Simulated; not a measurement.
InBAs₂, ordered on the zincblende lattice (R3m) with 4 atoms a cell, relaxed with r2SCAN. Around B lie 4 As at 2.05–2.31 Å; around In lie 4 As at 2.53–2.62 Å; around As lie 3 B at 2.31 Å and 1 In at 2.62 Å; around As lie 1 B at 2.05 Å and 3 In at 2.53 Å.

Space group R3m:H (No. 160). a = 3.839 Å, b = 3.839 Å, c = 19.545 Å, α = 90.00°, β = 90.00°, γ = 120.00°

| atom | site | symmetry | x | y | z |
| --- | --- | --- | --- | --- | --- |
| B | 3a | 3m | 0.6667 | 0.3333 | 0.3307 |
| In | 3a | 3m | 0.3333 | 0.6667 | 0.1637 |
| As | 3a | 3m | 0.3333 | 0.6667 | 0.0297 |
| As | 3a | 3m | 0.6667 | 0.3333 | 0.2260 |

The questions ask for values computed with a PAW code on this geometry. The calculation is non-magnetic, and the structure need not be a phase that has been made.

Q: Is there a gap with r2SCAN, and of what kind?

A: r2SCAN gives no gap: the lowest nominally empty band dips 0.26 eV below the top of the last filled one (its bottom at Γ–T (0.75 of the way from Γ), the top at Γ), so the cell is a metal or semimetal at this level.

Q: How does the gap change from r2SCAN to PBE (8×8×8)?

A: With PBE the bands overlap by 0.40 eV (counted from 1, band 23 peaks at Γ and band 24 bottoms out at T): no gap.

Q: What does PBE+SOC give for the gap (8×8×8 mesh)?

A: With PBE+SOC the bands overlap by 0.16 eV (counted from 1, band 46 peaks at Γ and band 47 bottoms out at T): no gap. Spin-orbit coupling itself accounts for +0.240 eV.

Only the levels marked +SOC include spin-orbit coupling.

Cost: 5 timed runs behind this (inputs of 4 atoms) needed 15 to 97 s of wall time each (median 74 s), on 2 threads of Arm Neoverse V1. Of these: PBE band structure, 15 s; r2SCAN single point, 28 s; PBE relaxation, 83 s; r2SCAN relaxation, 97 s. The times give a sense of scale, and aren't a controlled comparison. The hosts were shared, and the program was a development build.
